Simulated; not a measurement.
ZrS2 (CdI2 type): gap against strain (xy shear, engineering strain (angle))

ZrS2 (CdI2 type), relaxed with r2SCAN+rVV10, then strained (xy shear, engineering strain (angle); angles, axes as in the cell below) with the atoms relaxed again within the symmetry that is left. The symmetry is P-3m1 (No. 164, trigonal); a = 3.674 Å, c = 5.857 Å in the conventional setting, 22.83 Å³ an atom. Zr has 6 S at 2.57 Å; S has 3 Zr at 2.57 Å. The values are computed, spin-unpolarised, and not measurements.

```xyz
3
Lattice="3.6744 0.0000 0.0000 -1.8372 3.1821 0.0000 0.0000 0.0000 5.8569" Properties=species:S:1:pos:R:3 pbc="T T T"
Zr    0.0000    0.0000    0.0000
S     0.0000    2.1214    1.4421
S     1.8372    1.0607    4.4147
```

Gaps are the least over each mesh (PBE 12×12×4, r2SCAN 12×12×4 when unstrained) and the special points, which keep their unstrained names.

```csv
strain (%),"gap, PBE (eV)","gap, r2SCAN (eV)","edges, r2SCAN"
-5.0,0.777,1.073,"(-0.073, -0.021, -0.005) → L"
0.0,0.877,1.181,Γ–M (0.17) → L
+2.62,0.827,1.128,"(-0.073, 0.089, 0) → L"
+5.91,0.756,1.050,"(-0.073, 0.099, 0.005) → L"
```

Where an edge lies off the special points, it is a point of the mesh or the k point where a search put PBE's edge or least direct gap, reused for the other functionals, whose own edges may lie a little apart.

Coordinates of k points refer to the reciprocal vectors of the primitive cell of the runs.

Wall times with 3 atoms in the input: PBE single point (4 runs), 2.1 to 44 s each; r2SCAN single point (4 runs), 6 to 70 s each. They ran on 2 to 4 threads of Intel Xeon Platinum 8488C (Sapphire Rapids), where recorded. This isn't a like-for-like benchmark. Some hosts were shared with other jobs. The program was a development build.
